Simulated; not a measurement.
This trial cell of GaSe4 was written down by chemical analogy (P4_2/mcm, No. 132). Its size is a guess.

```xyz
10
Lattice="5.1000 0.0000 0.0000 0.0000 5.1000 0.0000 0.0000 0.0000 9.7000" Properties=species:S:1:pos:R:3 pbc="T T T"
Ga    0.0000    0.0000    7.2750
Ga    0.0000    0.0000    2.4250
Se    3.6873    1.4127    6.0528
Se    1.4127    3.6873    6.0528
Se    3.6873    3.6873    8.4972
Se    1.4127    1.4127    8.4972
Se    3.6873    1.4127    3.6472
Se    1.4127    3.6873    3.6472
Se    1.4127    1.4127    1.2028
Se    3.6873    3.6873    1.2028
```

All numbers below come from DFT PBE, scalar-relativistic, plane waves, PAW. Cutoff 420 eV, Gaussian smearing, Γ-centred meshes. Cell and atoms relax first on a coarse mesh, the cell is then made exact in the group found at 0.06 to 0.08 Å, and last on a converged mesh; the steps can't lower the symmetry of their start. No spin polarisation.

A guess keeps its type if space group and coordination stay and the shape of the cell changes little (axis ratios within about 15 %, angles within 6°); the volume may change.

Task: Does this structure survive the relaxation?

Result: It keeps its type. The symmetry stays P4_2/mcm (No. 132). The volume per atom grows by 15.8 %, from 25.2 to 29.2 Å³. The shortest distance goes from 2.34 Å (Ga–Se) to 2.36 Å (Se–Se). The ratio c/a of the conventional cell changes by a factor of 0.90. Counting neighbours within 15 % of an atom's shortest distance, the start has Ga 4, Se 2 and the end Ga 4, Se 2.

Formation energies are uncorrected and refer to the elements' standard structures at the same level.

Task: At what energy does it end?

Result: −0.08 eV/atom.

The last run used a 6×6×4 mesh (in the run's order of axes) for its 10-atom cell and Gaussian smearing of 0.10 eV. No dispersion correction is applied, so the spacing and binding between layers, chains or molecules are poorly described. The reference form of Se is held partly by dispersion forces, which this level lacks. A structure relaxed within its symmetry needn't be a true minimum. Another cell of the same search, in P-3m1, lies 54 meV/atom lower, so this cell isn't the stable form at this level.

Cost: 3 of the runs behind this (PBE cell relaxation; inputs of 10 atoms) took 43 s to 4.1 min of wall time each, on one thread of Intel Xeon at 2.7 GHz. Launch command: `dft run input.yaml --threads 1 --pin off --max-ram 2560MiB --backend cpu --events-out ev --progress --plain --runs-dir out`. The hosts were shared with other jobs. The program was a development build.
